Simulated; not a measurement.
All numbers below come from DFT PBE, scalar-relativistic, plane waves, PAW. All cells share a 420 eV cutoff and Γ-centred k meshes spaced about 0.3 Å⁻¹ or finer (0.25 for metals, 2π included). No spin polarisation.

Relaxed structures of Si₃Sb₂Te, with energies over the first row. Coordination counts all near atoms (for each partner element, those within 1.25 times its shortest distance or 1.15 times the sum of covalent radii, where it is the nearest in units of that sum or under 1.3; a plus sign parts groups by distance over the sum of covalent radii; a slash parts the counts of unlike sites).

| # | form | sites | V (Å³/atom) | coordination | ΔE (meV/atom) |
| --- | --- | --- | --- | --- | --- |
| 1 | P3m1 | Si 1b, 1b, 1a; Sb 1a, 1c; Te 1b | 28.4 | Si 4/6, Sb 3/3+3, Te 3 | 0 |
| 2 | C2/m | Si 4i, 4i, 4i; Sb 4i, 4i; Te 4i | 29.4 | Si 4, Sb 3, Te 3 | 37 |
| 3 | C2/m | Si 4i, 4i, 4i; Sb 4i, 4i; Te 4i | 31.3 | Si 4, Sb 3, Te 3 | 53 |
| 4 | Cm | Si 2a, 2a, 2a; Sb 2a, 2a; Te 2a | 23.7 | Si 5+1, Sb 5/5+1, Te 5 | 118 |

A further structure, relaxed alike:

```cif
data_structure
_symmetry_space_group_name_H-M 'P-3m1'
_symmetry_Int_Tables_number 164
_cell_length_a 4.0297
_cell_length_b 4.0297
_cell_length_c 9.7991
_cell_angle_alpha 90.000
_cell_angle_beta 90.000
_cell_angle_gamma 120.000
_cell_volume 137.80
loop_
_atom_site_label
_atom_site_type_symbol
_atom_site_symmetry_multiplicity
_atom_site_Wyckoff_symbol
_atom_site_fract_x
_atom_site_fract_y
_atom_site_fract_z
_atom_site_occupancy
Si1 Si 2 d 0.33333 0.66667 0.17566 1
Si2 Si 1 b 0.00000 0.00000 0.50000 1
Sb1 Sb 2 d 0.33333 0.66667 0.66621 1
Te1 Te 1 a 0.00000 0.00000 0.00000 1
```

**Question.** Place it among the others.

**Answer.** It is the highest, 139 meV/atom above row 1, with space group P-3m1 (No. 164) and 23.0 Å³/atom. Counting all near atoms, this cell has Si 6, Sb 6, Te 6 and row 1 has Si 4/6, Sb 3/3+3, Te 3. Row 1 holds Si–Si pairs (shortest 2.33 Å); in this cell the shortest Si–Si distance is 3.94 Å. Si on a site of symmetry 3m is surrounded by 3 Sb at 2.80 Å and 3 Te at 2.89 Å; Si on a site of symmetry -3m has 6 Sb at 2.84 Å; around Sb lie 6 Si at 2.80–2.84 Å; around Te lie 6 Si at 2.89 Å.

Even the lowest cell shown lies +0.14 eV/atom against the elements' standard structures at this level. For metals, differences of a few meV/atom aren't resolved. No dispersion correction is applied, so the spacing and binding between layers, chains or molecules are poorly described (P3m1, C2/m at 29.4 Å³/atom, C2/m at 31.3 Å³/atom), and this can change margins and order among such cells. Spin–orbit coupling, which can matter for Sb and Te, is left out. With atoms moved at random, row 1 came back. Row 2, row 3, row 4 and the further cell had no clear such test and can be saddle points. Some structure types and database cells were kept out of the candidates from the start, so a known form may be missing.

Wall-clock times, where recorded: PBE cell relaxation (5 runs, 6 to 12 atoms), 1.7 to 15 min each on one thread; PBE phonon run, 13 min on 3 threads. They ran on Intel Xeon Platinum 8375C (Ice Lake). Launch command of the longest: `dft run input.yaml --threads 1 --pin off --max-ram 2560MiB --backend cpu --events-out ev --progress --plain --runs-dir out`. The times give a sense of scale, and aren't a controlled comparison. The hosts were shared with other jobs. The program was a development build.
